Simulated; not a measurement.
Theory: DFT PBE, scalar-relativistic, plane waves, PAW. All cells share a 420 eV cutoff and Γ-centred k meshes spaced at most about 0.3 Å⁻¹ (about 0.25 or finer for metals, 2π included). No spin polarisation.

All energies are static (0 K, no zero-point motion).

Two relaxed structures of Cd4P:

A. Space group I4/mmm (No. 139), tetragonal, a = 5.470 Å, c = 8.398 Å. Cd on a site of symmetry 4mm is surrounded by 1 P at 2.66 Å and 5 Cd at 3.09–3.14 Å; around Cd on a site of symmetry mmm lie 2 P at 2.73 Å and 4 Cd at 3.14 Å; around P lie 6 Cd at 2.66–2.73 Å.

B. Space group P-4m2 (No. 115), tetragonal, a = 3.211 Å, c = 10.870 Å. Cd on its first site is surrounded by 4 P at 2.94 Å, 2 Cd at 2.97 Å, 4 Cd at 3.21 Å and 1 Cd at 3.72 Å; Cd on its second site is surrounded by 10 Cd at 2.97–3.21 Å; P is surrounded by 8 Cd at 2.94 Å and 4 P at 3.21 Å.

Question: Which is lower in energy, and by how much?

Answer: B is lower, by 22 meV/atom. A has space group I4/mmm (No. 139), 25.1 Å³/atom and no gap on its mesh; B has space group P-4m2 (No. 115), 22.4 Å³/atom and no gap. Counting Cd atoms around P (those within 1.25 times the shortest such distance or 1.15 times the sum of covalent radii), A has P 6 and B has P 8. The denser one is the lower, and pressure would at first widen the difference. Even the lower one lies +0.17 eV/atom against the reference forms of the elements (uncorrected), so neither is stable at this level. Both come from invented guesses. The lowest form computed isn't among them: it has space group P-1 (No. 2), 23.1 Å³/atom and lies 112 meV/atom below the best shown.

For metals, differences of a few meV/atom aren't resolved. Cells relaxed within their symmetry can be saddle points. Some types were kept out of the candidates beforehand, so the set may lack a known form.
